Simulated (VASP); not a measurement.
The system is InGaO.

```
In Ga O
1.0
     3.20174   -0.02602    0.02497
    -3.24681    5.38710    0.01355
     0.11158    0.09939   14.36241
In Ga O
4 4 4
Direct
  0.32666 0.31789 0.60019
  0.32280 0.82681 0.59973
  0.66188 0.16757 0.40611
  0.70526 0.65990 0.40417
  0.01692 0.98594 0.08648
  0.00415 0.49972 0.08598
  0.97652 0.99195 0.90385
  0.00021 0.51167 0.91462
  0.31037 0.33149 0.14146
  0.32185 0.82462 0.13660
  0.66118 0.16729 0.86208
  0.68970 0.66317 0.86192
```

The cell was built by a generator and needn't be a form met in nature.

| Item | Value |
| --- | --- |
| Program | VASP 6.6.1 |
| Task | relaxation of cell and atoms |
| Functional | PBE |
| Potentials or basis | VASP PAW PBE potentials, release 64 (In_d, Ga_d, O) |
| Cutoff | 520 eV |
| k mesh | 8 × 8 × 2 |
| Occupations | gaussian, width 0.15 eV |
| Spin | no spin polarisation |

At the start: pressure 1.1 GPa; volume 20.54 Å³/atom.

Question: How do energy, volume and symmetry change on relaxing?

Answer: Over 31 steps the energy falls by 37.7 meV/atom and the volume is 20.66 Å³/atom (+0.6 %); space group P1 (No. 1, to 0.05 Å).

The path:
| step | energy change (eV) | largest force (eV/Å) | pressure (GPa) | volume (Å³) |
| --- | --- | --- | --- | --- |
| 1 | 0.0000 | 1.5831 | 1.07 | 246.48 |
| 2 | -0.3027 | 0.4778 | -0.66 | 251.38 |
| 3 | -0.3027 | 0.4827 | -0.99 | 251.39 |
| 4 | -0.3860 | 0.4775 | 0.28 | 247.86 |
| 5 | -0.3882 | 0.5741 | 0.47 | 247.22 |
| 6 | -0.4289 | 0.1874 | 0.10 | 248.07 |
| 7 | -0.4298 | 0.1898 | 0.02 | 248.19 |
| 8 | -0.4385 | 0.0973 | -0.01 | 248.38 |
| 9 | -0.4410 | 0.0968 | -0.07 | 248.49 |
| 10 | -0.4404 | 0.1967 | -0.06 | 248.72 |
| 11 | -0.4417 | 0.1361 | -0.07 | 248.57 |
| 12 | -0.4461 | 0.0747 | 0.54 | 248.28 |
| 13 | -0.4464 | 0.0739 | 0.05 | 248.24 |
| 14 | -0.4468 | 0.0732 | 0.13 | 248.17 |
| 15 | -0.4470 | 0.0947 | 0.34 | 248.02 |
| 16 | -0.4470 | 0.0757 | -0.17 | 248.11 |
| 17 | -0.4470 | 0.0861 | 0.14 | 248.06 |
| 18 | -0.4487 | 0.0773 | -0.02 | 248.73 |
| 19 | -0.4488 | 0.0606 | -0.07 | 248.62 |
| 20 | -0.4500 | 0.0656 | 0.32 | 248.50 |
| 21 | -0.4499 | 0.0567 | -0.09 | 248.52 |
| 22 | -0.4500 | 0.0591 | -0.07 | 248.51 |
| 23 | -0.4505 | 0.0392 | 0.20 | 248.00 |
| 24 | -0.4505 | 0.0447 | 0.02 | 248.10 |
| 25 | -0.4505 | 0.0376 | 0.15 | 248.05 |
| 26 | -0.4505 | 0.0448 | 0.10 | 248.07 |
| 27 | -0.4510 | 0.0383 | -0.01 | 248.11 |
| 28 | -0.4512 | 0.0527 | -0.03 | 248.15 |
| 29 | -0.4517 | 0.0411 | 0.03 | 248.07 |
| 30 | -0.4520 | 0.0578 | -0.01 | 247.97 |
| 31 | -0.4525 | 0.0300 | -0.11 | 247.86 |

Final structure:
```
In Ga O
1.0
     3.13788    0.00188    0.01149
    -3.13400    5.48584    0.01209
     0.04524    0.06381   14.39454
In Ga O
4 4 4
Direct
  0.32315 0.32227 0.60638
  0.32521 0.82267 0.60512
  0.68064 0.16458 0.39955
  0.68952 0.66474 0.39746
  0.99023 0.99366 0.08670
  0.99049 0.49353 0.08679
  0.00460 0.99988 0.91194
  0.00486 0.49979 0.91196
  0.32058 0.32480 0.13737
  0.32044 0.82499 0.13731
  0.67339 0.16836 0.86122
  0.67436 0.66874 0.86139
```

The PBE cell relaxation behind this (12 atoms in its input) took 25 min on 8 MPI ranks of Intel Xeon Platinum 8488C (Sapphire Rapids). Command: `mpirun -np 8 vasp_std > vasp.out`. The host was shared, so the time is rough.
